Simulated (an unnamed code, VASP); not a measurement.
**One calculation of CsH, two programs**

```
Cs H
1.0
     0.00000    3.61086    3.61086
     3.61086    0.00000    3.61086
     3.61086    3.61086    0.00000
Cs H
1 1
Direct
  0.00000 0.00000 0.00000
  0.25000 0.25000 0.25000
```

Change from the starting cell: hydrostatic strain +3.3%.

Alike in both runs: task single point; functional r2SCAN; k mesh 6 × 6 × 6; no spin polarisation.

```csv
,VASP,unnamed code
version,VASP 6.6.1,unnamed code
potentials or method,"VASP PAW PBE potentials, release 64 (Cs_sv, H)","plane waves, PAW"
plane-wave cutoff (eV),520,500
occupations,"gaussian, width 0.01 eV",fixed
valence electrons in the cell,10,10
```

|  | VASP | unnamed code | unnamed code less VASP |
| --- | --- | --- | --- |
| gap on the k mesh at the Fermi level (eV) | 3.21 | 3.21 | +0.003 |
| pressure (GPa) | -0.5 | -0.5 | +0.02 |

Caveats: the PAW data sets were made with another functional, which shifts forces and pressure a little (VASP); spin-orbit coupling is left out, which moves the levels of the heavy elements. A k mesh can miss the band edges.
